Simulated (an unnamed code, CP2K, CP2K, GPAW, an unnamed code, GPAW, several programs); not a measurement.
**AlGaN2: cheap methods against density-functional theory**

Aim: run AlGaN2 through methods of unlike cost and see what each gets.

Computed with CP2K, GPAW, the unnamed code (versions at each run) (no spin polarisation, static lattice; gaps from single points on the cell relaxed beforehand with r²SCAN, unless a step's input says otherwise).

## (1) The starting structure

It takes space group R3m (No. 160, trigonal). The conventional cell has a = 3.135 Å, b = 3.135 Å, c = 15.360 Å, α = 90.00°, β = 90.00°, γ = 120.00°. Al (site symmetry 3m) has 4 N at 1.88 to 1.91 Å as nearest neighbours. Ga (site symmetry 3m) has 4 N at 1.93 to 1.96 Å as nearest neighbours. N (site symmetry 3m) has 3 Al at 1.91 Å and 1 Ga at 1.96 Å as nearest neighbours. N (site symmetry 3m) has 1 Al at 1.88 Å and 3 Ga at 1.93 Å as nearest neighbours.

As a file:

```cif
data_structure
_symmetry_space_group_name_H-M 'P 1'
_symmetry_Int_Tables_number 1
_cell_length_a 5.4308
_cell_length_b 5.4308
_cell_length_c 5.4308
_cell_angle_alpha 33.557
_cell_angle_beta 33.557
_cell_angle_gamma 33.557
_cell_volume 43.59
loop_
_atom_site_label
_atom_site_type_symbol
_atom_site_fract_x
_atom_site_fract_y
_atom_site_fract_z
_atom_site_occupancy
Al1 Al 0.00026 0.00026 0.00026 1
Ga1 Ga 0.49980 0.49980 0.49980 1
N1 N 0.37234 0.37234 0.37234 1
N2 N 0.87760 0.87760 0.87760 1
```

The structure type (ordered alloy on zincblende lattice) is imposed and need not be the compound's stable one.

## (2) PBE/DZVP (small basis, CP2K 2026.2)

A small atomic basis brings errors of its own in gap and pressure, and the grid adds noise to the pressure.

File run.inp:

```
&GLOBAL
 PROJECT run
 RUN_TYPE ENERGY_FORCE
 PRINT_LEVEL LOW
&END GLOBAL
&FORCE_EVAL
 METHOD QS
 STRESS_TENSOR ANALYTICAL
 &DFT
  BASIS_SET_FILE_NAME BASIS_MOLOPT
  POTENTIAL_FILE_NAME GTH_POTENTIALS
  &QS
   EXTRAPOLATION USE_GUESS
  &END QS
  &MGRID
   CUTOFF 500
   REL_CUTOFF 50
  &END MGRID
  &XC
   &XC_FUNCTIONAL PBE
   &END XC_FUNCTIONAL
  &END XC
  &KPOINTS
   SCHEME MONKHORST-PACK 5 5 5
   SYMMETRY F
   FULL_GRID F
  &END KPOINTS
  &SCF
   ADDED_MOS 10
   EPS_SCF 1e-6
   MAX_SCF 80
   &DIAGONALIZATION
   &END DIAGONALIZATION
   &MIXING
    METHOD BROYDEN_MIXING
    ALPHA 0.3
   &END MIXING
   &SMEAR
    METHOD FERMI_DIRAC
    ELECTRONIC_TEMPERATURE [K] 232
   &END SMEAR
   &PRINT
    &ITERATION_INFO
    &END ITERATION_INFO
   &END PRINT
  &END SCF
  &PRINT
   &BAND_STRUCTURE
    FILE_NAME bands.bs
    ADDED_MOS 6
    &KPOINT_SET
     UNITS B_VECTOR
     SPECIAL_POINT 0.00000000 0.00000000 0.00000000
     NPOINTS 0
    &END KPOINT_SET
    &KPOINT_SET
     UNITS B_VECTOR
     SPECIAL_POINT -0.50000000 -0.50000000 -0.50000000
     NPOINTS 0
    &END KPOINT_SET
    &KPOINT_SET
     UNITS B_VECTOR
     SPECIAL_POINT -0.50000000 -0.18750003 -0.81249997
     NPOINTS 0
    &END KPOINT_SET
    &KPOINT_SET
     UNITS B_VECTOR
     SPECIAL_POINT -0.18750003 0.18750003 -0.50000000
     NPOINTS 0
    &END KPOINT_SET
    &KPOINT_SET
     UNITS B_VECTOR
     SPECIAL_POINT 0.00000000 0.00000000 -0.50000000
     NPOINTS 0
    &END KPOINT_SET
    &KPOINT_SET
     UNITS B_VECTOR
     SPECIAL_POINT 0.00000000 0.34375001 -0.34375001
     NPOINTS 0
    &END KPOINT_SET
    &KPOINT_SET
     UNITS B_VECTOR
     SPECIAL_POINT -0.34375001 0.00000000 -0.65624999
     NPOINTS 0
    &END KPOINT_SET
    &KPOINT_SET
     UNITS B_VECTOR
     SPECIAL_POINT -0.50000000 0.00000000 -0.50000000
     NPOINTS 0
    &END KPOINT_SET
    &KPOINT_SET
     UNITS B_VECTOR
     SPECIAL_POINT 0.25000000 0.00000000 0.00000000
     NPOINTS 0
    &END KPOINT_SET
    &KPOINT_SET
     UNITS B_VECTOR
     SPECIAL_POINT 0.00000000 0.25000000 0.00000000
     NPOINTS 0
    &END KPOINT_SET
    &KPOINT_SET
     UNITS B_VECTOR
     SPECIAL_POINT 0.00000000 0.00000000 0.25000000
     NPOINTS 0
    &END KPOINT_SET
    &KPOINT_SET
     UNITS B_VECTOR
     SPECIAL_POINT 0.25000000 0.25000000 0.00000000
     NPOINTS 0
    &END KPOINT_SET
    &KPOINT_SET
     UNITS B_VECTOR
     SPECIAL_POINT 0.25000000 0.00000000 0.25000000
     NPOINTS 0
    &END KPOINT_SET
    &KPOINT_SET
     UNITS B_VECTOR
     SPECIAL_POINT 0.00000000 0.25000000 0.25000000
     NPOINTS 0
    &END KPOINT_SET
    &KPOINT_SET
     UNITS B_VECTOR
     SPECIAL_POINT 0.25000000 0.25000000 0.25000000
     NPOINTS 0
    &END KPOINT_SET
   &END BAND_STRUCTURE
  &END PRINT
 &END DFT
 &SUBSYS
  &CELL
   A 5.43075163 0.00000000 0.00000000
   B 4.52562528 3.00196254 0.00000000
   C 4.52562528 1.36452825 2.67391880
  &END CELL
  &COORD
   SCALED
   Al 1.00025765 0.00025765 0.00025765
   Ga 0.49979719 0.49979719 0.49979719
   N 0.37234282 0.37234282 0.37234282
   N 0.87760234 0.87760234 0.87760234
  &END COORD
  &KIND Al
   BASIS_SET DZVP-MOLOPT-SR-GTH
   POTENTIAL GTH-PBE
  &END KIND
  &KIND Ga
   BASIS_SET DZVP-MOLOPT-SR-GTH
   POTENTIAL GTH-PBE
  &END KIND
  &KIND N
   BASIS_SET DZVP-MOLOPT-SR-GTH
   POTENTIAL GTH-PBE
  &END KIND
 &END SUBSYS
 &PRINT
  &STRESS_TENSOR
  &END STRESS_TENSOR
  &FORCES
  &END FORCES
 &END PRINT
&END FORCE_EVAL
```

The run is started by

```sh
> cp2k.psmp -i run.inp
```

The program printed, cut to the lines that bear on the results:

```text
[...]
 CP2K| version string:                                       CP2K version 2026.2
[...]
                             - Atoms:                                          4
[...]
                             - Spherical basis functions:                     64
[...]
 Number of electrons:                                                         26
[...]
     1 NoMix/Diag. 0.30E+00     1.80055610       -96.9595871625 -9.70E+01
[...]
    11 Broy./Diag. 0.30E+00     0.00000074       -96.6918644546  1.85E-05
  *** SCF run converged in    11 steps ***
[...]
  Overlap energy of the core charge distribution:               0.00000000707401
  Self energy of the core charge distribution:               -152.63705149412226
  Core Hamiltonian energy:                                     45.36395138104783
  Hartree energy:                                              26.86171736358112
  Exchange-correlation energy:                                -16.28048171215153
  Electronic entropic energy:                                  -0.00000000000000
  Fermi energy:                                                 0.29257303625675
  Total energy:                                               -96.69186445457082
  Total energy (extrapolated to T->0):                        -96.69186445457082
[...]
 ENERGY| Total FORCE_EVAL ( QS ) energy [hartree]            -96.691864065588476
 FORCES| Atomic forces [hartree/bohr]
 FORCES|   Atom     x               y               z               |f|
 FORCES|      1 -1.36633807E-04 -4.12792732E-05 -2.51985965E-05   1.44940488E-04
 FORCES|      2  5.50395892E-04  1.65878397E-04  1.01525308E-04   5.83745380E-04
 FORCES|      3 -3.36106018E-03 -1.01331522E-03 -6.20588878E-04   3.56492130E-03
 FORCES|      4  3.73115740E-03  1.12505876E-03  6.88991895E-04   3.95752481E-03
 FORCES| Sum     7.83859302E-04  2.36342663E-04  1.44729729E-04
 FORCES| Total atomic force                                       8.31408416E-04
 STRESS| Analytical stress tensor [bar]
 STRESS|                        x                   y                   z
 STRESS|      x        7.76504102262E+04   3.34631841094E+03   2.04904659193E+03
 STRESS|      y        3.34631841094E+03   6.75601653912E+04   6.18577499414E+02
 STRESS|      z        2.04904659193E+03   6.18577499414E+02   6.69290396843E+04
 STRESS| 1/3 Trace                                             7.07132051006E+04
 STRESS| Determinant                                           3.50060384416E+14
[...]
```

Gap 2.75 eV; pressure 7.1 GPa.

Further single points at scaled volumes (the reference cell, shape and fractional coordinates held; logs not shown):

| volume (Å³/atom) | energy (meV/atom, from the lowest) |
| --- | --- |
| 9.59 | 187.6 |
| 10.24 | 62.6 |
| 10.90 | 6.2 |
| 11.55 | 0.0 |
| 12.21 | 31.0 |

A third-order Birch-Murnaghan fit gives V₀ = 11.31 Å³ an atom and B₀ = 174 GPa, with shape and fractional coordinates held.

## (3) PBE/single-zeta (small basis, GPAW 26.7.0)

File run.py:

```python
import json
from ase import Atoms
from gpaw import GPAW, PW, FermiDirac

atoms = Atoms(['Al', 'Ga', 'N', 'N'],
              cell=[[1.567724, 0.905126, 5.120161], [-1.567724, 0.905126, 5.120161], [0.0, -1.810252, 5.120161]],
              scaled_positions=[[1.000258, 0.000258, 0.000258], [0.499797, 0.499797, 0.499797], [0.372343, 0.372343, 0.372343], [0.877602, 0.877602, 0.877602]],
              pbc=True)
calc = GPAW(mode='lcao', basis='sz(dzp)', h=0.2, xc='PBE', kpts={'size': (6, 6, 6), 'gamma': True},
            occupations=FermiDirac(0.02), maxiter=100, legacy_gpaw=True, txt='gpaw.txt')
atoms.calc = calc
res = {'energy': atoms.get_potential_energy(force_consistent=True)}
res['electrons'] = calc.get_number_of_electrons()
res['k'] = calc.get_ibz_k_points().tolist()
res['levels'] = [calc.get_eigenvalues(kpt=i).tolist() for i in range(len(res['k']))]
points = [[0.0, 0.0, 0.0], [-0.5, -0.5, -0.5], [-0.5, -0.1875, -0.8125], [-0.1875, 0.1875, -0.5], [0.0, 0.0, -0.5], [0.0, 0.34375, -0.34375], [-0.34375, 0.0, -0.65625], [-0.5, 0.0, -0.5]]
bands = calc.fixed_density(kpts=points, symmetry='off', txt='bands.txt')
res['points'] = [bands.get_eigenvalues(kpt=i).tolist() for i in range(len(points))]
json.dump(res, open('results.json', 'w'))
print('free energy (eV):', round(res['energy'], 5))
```

The run is started by

```sh
> python run.py
```

The program printed, cut to the lines that bear on the results:

```text
[...]
    cutoffs:
[...]
  Total Charge: 0.000000
[...]
Number of atoms: 4
[...]
Number of bands in calculation: 14
Number of valence electrons: 16
[...]
iter:   1   -17.745931        c
[...]
iter:   9   -13.264752c       c -4.25c
Converged after 9 iterations.
Dipole moment: (0.000000, -0.000000, 14.912441) |e|*Ang
Energy contributions relative to reference atoms: (reference = -62451.537802)
Kinetic:        +88.220322
Potential:      -80.165543
External:        +0.000000
XC:             -36.999477
Entropy (-ST):   -0.000000
Local:          +15.679946
SIC:             +0.000000
--------------------------
Free energy:    -13.264752
Extrapolated:   -13.264752
[...]
 Kpt  Band  Eigenvalues  Occupancy
  0     6      8.80077    2.00000
  0     7      8.80078    2.00000
  0     8     11.12486    0.00000
  0     9     12.46223    0.00000
  1     6      6.91854    2.00000
  1     7      8.07501    2.00000
  1     8     12.38053    0.00000
  1     9     12.85575    0.00000
Fermi level: 10.28630
Gap: 2.324 eV
Transition (v -> c):
  (s=0, k=0, n=7, [0.00, 0.00, 0.00]) -> (s=0, k=0, n=8, [0.00, 0.00, 0.00])
No difference between direct/indirect transitions
free energy (eV): -13.26475
```

Gap 2.32 eV.

## (4) PBE/SZV (small basis, CP2K 2026.2)

File run.inp:

```
&GLOBAL
 PROJECT run
 RUN_TYPE ENERGY_FORCE
 PRINT_LEVEL LOW
&END GLOBAL
&FORCE_EVAL
 METHOD QS
 STRESS_TENSOR ANALYTICAL
 &DFT
  BASIS_SET_FILE_NAME BASIS_MOLOPT
  POTENTIAL_FILE_NAME GTH_POTENTIALS
  &QS
   EXTRAPOLATION USE_GUESS
  &END QS
  &MGRID
   CUTOFF 500
   REL_CUTOFF 50
  &END MGRID
  &XC
   &XC_FUNCTIONAL PBE
   &END XC_FUNCTIONAL
  &END XC
  &KPOINTS
   SCHEME MONKHORST-PACK 5 5 5
   SYMMETRY F
   FULL_GRID F
  &END KPOINTS
  &SCF
   ADDED_MOS 10
   EPS_SCF 1e-6
   MAX_SCF 80
   &DIAGONALIZATION
   &END DIAGONALIZATION
   &MIXING
    METHOD BROYDEN_MIXING
    ALPHA 0.3
   &END MIXING
   &SMEAR
    METHOD FERMI_DIRAC
    ELECTRONIC_TEMPERATURE [K] 232
   &END SMEAR
   &PRINT
    &ITERATION_INFO
    &END ITERATION_INFO
   &END PRINT
  &END SCF
  &PRINT
   &BAND_STRUCTURE
    FILE_NAME bands.bs
    ADDED_MOS 6
    &KPOINT_SET
     UNITS B_VECTOR
     SPECIAL_POINT 0.00000000 0.00000000 0.00000000
     NPOINTS 0
    &END KPOINT_SET
    &KPOINT_SET
     UNITS B_VECTOR
     SPECIAL_POINT -0.50000000 -0.50000000 -0.50000000
     NPOINTS 0
    &END KPOINT_SET
    &KPOINT_SET
     UNITS B_VECTOR
     SPECIAL_POINT -0.50000000 -0.18750003 -0.81249997
     NPOINTS 0
    &END KPOINT_SET
    &KPOINT_SET
     UNITS B_VECTOR
     SPECIAL_POINT -0.18750003 0.18750003 -0.50000000
     NPOINTS 0
    &END KPOINT_SET
    &KPOINT_SET
     UNITS B_VECTOR
     SPECIAL_POINT 0.00000000 0.00000000 -0.50000000
     NPOINTS 0
    &END KPOINT_SET
    &KPOINT_SET
     UNITS B_VECTOR
     SPECIAL_POINT 0.00000000 0.34375001 -0.34375001
     NPOINTS 0
    &END KPOINT_SET
    &KPOINT_SET
     UNITS B_VECTOR
     SPECIAL_POINT -0.34375001 0.00000000 -0.65624999
     NPOINTS 0
    &END KPOINT_SET
    &KPOINT_SET
     UNITS B_VECTOR
     SPECIAL_POINT -0.50000000 0.00000000 -0.50000000
     NPOINTS 0
    &END KPOINT_SET
    &KPOINT_SET
     UNITS B_VECTOR
     SPECIAL_POINT 0.25000000 0.00000000 0.00000000
     NPOINTS 0
    &END KPOINT_SET
    &KPOINT_SET
     UNITS B_VECTOR
     SPECIAL_POINT 0.00000000 0.25000000 0.00000000
     NPOINTS 0
    &END KPOINT_SET
    &KPOINT_SET
     UNITS B_VECTOR
     SPECIAL_POINT 0.00000000 0.00000000 0.25000000
     NPOINTS 0
    &END KPOINT_SET
    &KPOINT_SET
     UNITS B_VECTOR
     SPECIAL_POINT 0.25000000 0.25000000 0.00000000
     NPOINTS 0
    &END KPOINT_SET
    &KPOINT_SET
     UNITS B_VECTOR
     SPECIAL_POINT 0.25000000 0.00000000 0.25000000
     NPOINTS 0
    &END KPOINT_SET
    &KPOINT_SET
     UNITS B_VECTOR
     SPECIAL_POINT 0.00000000 0.25000000 0.25000000
     NPOINTS 0
    &END KPOINT_SET
    &KPOINT_SET
     UNITS B_VECTOR
     SPECIAL_POINT 0.25000000 0.25000000 0.25000000
     NPOINTS 0
    &END KPOINT_SET
   &END BAND_STRUCTURE
  &END PRINT
 &END DFT
 &SUBSYS
  &CELL
   A 5.43075163 0.00000000 0.00000000
   B 4.52562528 3.00196254 0.00000000
   C 4.52562528 1.36452825 2.67391880
  &END CELL
  &COORD
   SCALED
   Al 1.00025765 0.00025765 0.00025765
   Ga 0.49979719 0.49979719 0.49979719
   N 0.37234282 0.37234282 0.37234282
   N 0.87760234 0.87760234 0.87760234
  &END COORD
  &KIND Al
   BASIS_SET SZV-MOLOPT-SR-GTH
   POTENTIAL GTH-PBE
  &END KIND
  &KIND Ga
   BASIS_SET SZV-MOLOPT-SR-GTH
   POTENTIAL GTH-PBE
  &END KIND
  &KIND N
   BASIS_SET SZV-MOLOPT-SR-GTH
   POTENTIAL GTH-PBE
  &END KIND
 &END SUBSYS
 &PRINT
  &STRESS_TENSOR
  &END STRESS_TENSOR
  &FORCES
  &END FORCES
 &END PRINT
&END FORCE_EVAL
```

The run is started by

```sh
> cp2k.psmp -i run.inp
```

The program printed, cut to the lines that bear on the results:

```text
[...]
 CP2K| version string:                                       CP2K version 2026.2
[...]
                             - Atoms:                                          4
[...]
                             - Spherical basis functions:                     21
[...]
 Number of electrons:                                                         26
[...]
     1 NoMix/Diag. 0.30E+00     1.59702542       -96.5651254100 -9.66E+01
[...]
    12 Broy./Diag. 0.30E+00     0.00000025       -96.5481531805  8.28E-06
  *** SCF run converged in    12 steps ***
[...]
  Overlap energy of the core charge distribution:               0.00000000707401
  Self energy of the core charge distribution:               -152.63705149412226
  Core Hamiltonian energy:                                     46.31951148855910
  Hartree energy:                                              26.14660636928188
  Exchange-correlation energy:                                -16.37721955126886
  Electronic entropic energy:                                  -0.00000000000000
  Fermi energy:                                                 0.30995837298025
  Total energy:                                               -96.54815318047613
  Total energy (extrapolated to T->0):                        -96.54815318047613
[...]
 ENERGY| Total FORCE_EVAL ( QS ) energy [hartree]            -96.548157259694676
 FORCES| Atomic forces [hartree/bohr]
 FORCES|   Atom     x               y               z               |f|
 FORCES|      1  2.82718582E-03  8.52366610E-04  5.21979780E-04   2.99866160E-03
 FORCES|      2 -1.92410854E-03 -5.80229282E-04 -3.55276527E-04   2.04085303E-03
 FORCES|      3  4.62063174E-03  1.39327457E-03  8.53188138E-04   4.90095722E-03
 FORCES|      4 -4.64208710E-03 -1.39959271E-03 -8.57111041E-04   4.92366446E-03
 FORCES| Sum     8.81621924E-04  2.65819189E-04  1.62780350E-04
 FORCES| Total atomic force                                       9.35101332E-04
[...]
```

Gap 2.90 eV; pressure 15.5 GPa.

Further single points at scaled volumes (the reference cell, shape and fractional coordinates held; logs not shown):

| volume (Å³/atom) | energy (meV/atom, from the lowest) |
| --- | --- |
| 9.59 | 301.1 |
| 10.24 | 132.1 |
| 10.90 | 38.3 |
| 11.55 | 0.0 |
| 12.21 | 3.1 |

A third-order Birch-Murnaghan fit gives V₀ = 11.82 Å³ an atom and B₀ = 162 GPa, with shape and fractional coordinates held.

## (5) coarse PBE (low cutoff and mesh, the unnamed code)

File input.yaml:

```yaml
crystal:
  lattice:
    - [1.5677238913, 0.9051258106, 5.1201613603]
    - [-1.5677238913, 0.9051258106, 5.1201613603]
    - [0.0, -1.8102516213, 5.1201613603]
  atoms:
    - { symbol: Al, position: [1.0002576466, 0.0002576466, 0.0002576466] }
    - { symbol: Ga, position: [0.4997971947, 0.4997971947, 0.4997971947] }
    - { symbol: "N", position: [0.37234282, 0.37234282, 0.37234282] }
    - { symbol: "N", position: [0.8776023387, 0.8776023387, 0.8776023387] }
kpoints:
  mp_grid: { grid: [4, 4, 4] }
  band_path:
    path:
      - [0.0, 0.0, 0.0]
      - [-0.5, -0.5, -0.5]
      - [-0.5, -0.1875000279, -0.8124999721]
      - [-0.1875000279, 0.1875000279, -0.5]
      - [0.0, 0.0, -0.5]
      - [0.0, 0.3437500139, -0.3437500139]
      - [-0.3437500139, 0.0, -0.6562499861]
      - [-0.5, 0.0, -0.5]
    npoints: 1
hamiltonian:
  xc: pbe
scf:
  occupations: { method: fermi_dirac, width: 0.02 }
  n_extra_bands: 5
output:
  forces: true
  stress: true
  eigenvalues: true
basis:
  ecutwfc: 260
```

The run is started by

```sh
> dft run input.yaml --threads 2 --pin off --max-ram 2764MiB --backend cpu --events-out ev --progress --plain --runs-dir out
```

The program printed, cut to the lines that bear on the results:

```text
Warning: basis.ecutwfc = 260 eV is below the records' recommended 420 eV, and the density's cutoff is lower with it unless basis.ecutrho_ratio is high enough to keep the records' density cutoff: compare with a run at a higher cutoff
Warning: RAYON_NUM_THREADS=2 ignored (pool sized by the plan → 2); use --threads N
[...]
scf.n_extra_bands = 5 over 13 filled bands (N_el = 26.0): the run solves 18 bands
[...]
Pseudopotentials: kind: paw
Pseudopotential: Al, paw, valence charge 3, recommended cutoff 420 eV (normal), Al.paw
Pseudopotential: Ga, paw, valence charge 13, recommended cutoff 420 eV (normal), Ga.paw
Pseudopotential: N, paw, valence charge 5, recommended cutoff 420 eV (normal), N.paw
Functional definition: PBE
[...]
Crystal: 4 atoms, lattice volume = 43.593 Å³
Basis set: ecut = 260 eV, 391 PW (Γ), FFT grids on a1−a3, a2−a3, a3, exchange–correlation on 36×36×60 points (8 copies of the dense FFT grid, shifted against one another)
[...]
SCF iter   7: F=-5089.625677 eV  HF=-5089.625677 eV  |F-HF|=1.50e-9  |Δ(HF+E_count)|=   4.01e-7  Δρ=5.24e-6  dr2=1.03e-8  ethr=3.85e-10  ⟨swp⟩=6.0  Hψ=1133  notcnv=0
[...]
NSCF: frozen V_eff on 8 k-points
SCF converged after 7 iterations
Free energy (F): -5089.625677 eV
[...]
E sigma→0 (E₀):  -5089.625677 eV
Fermi energy:    9.970644 eV
[...]
--- Forces (eV/Å), atoms counted from 1 ---
  atom   1  Al    -0.00000000    -0.00000000     0.05314237
  atom   2  Ga    -0.00000000     0.00000000    -0.09926234
  atom   3  N      0.00000000     0.00000000    -0.28484125
  atom   4  N      0.00000000    -0.00000000     0.33109490
[...]
--- Stress (GPa, compression-positive) ---
       12.004723       0.000000       0.000000
        0.000000      12.004723       0.000000
        0.000000       0.000000      10.725498
  P = ⅓ Tr σ = 11.5783 GPa (115.783 kbar)
--- Band table (eV; the first three rows and the last of 13) ---
  k-point 0: bands = ["-7.1853", "-6.2057", "-5.2965", "-5.2965", "-5.0622", "-5.0622", "-4.0588", "1.9482", "7.5987", "7.5987", "8.5791", "8.7599", "8.7599", "11.1674", "14.4928", "17.7096", "19.1605", "19.1605"]
[...]
```

Run time: 0.66 s. Hardware: 2 threads of Arm Neoverse V2, shared host; peak memory 0.26 GiB.

Gap 2.41 eV; pressure 11.6 GPa.

Further single points at scaled volumes (the reference cell, shape and fractional coordinates held; logs not shown):

| volume (Å³/atom) | energy (meV/atom, from the lowest) |
| --- | --- |
| 10.03 | 167.0 |
| 10.46 | 70.4 |
| 10.90 | 13.3 |
| 11.33 | 0.0 |
| 11.77 | 10.8 |
| 12.21 | 28.5 |

No fit is made from these points.

[end of part 1 of 2]
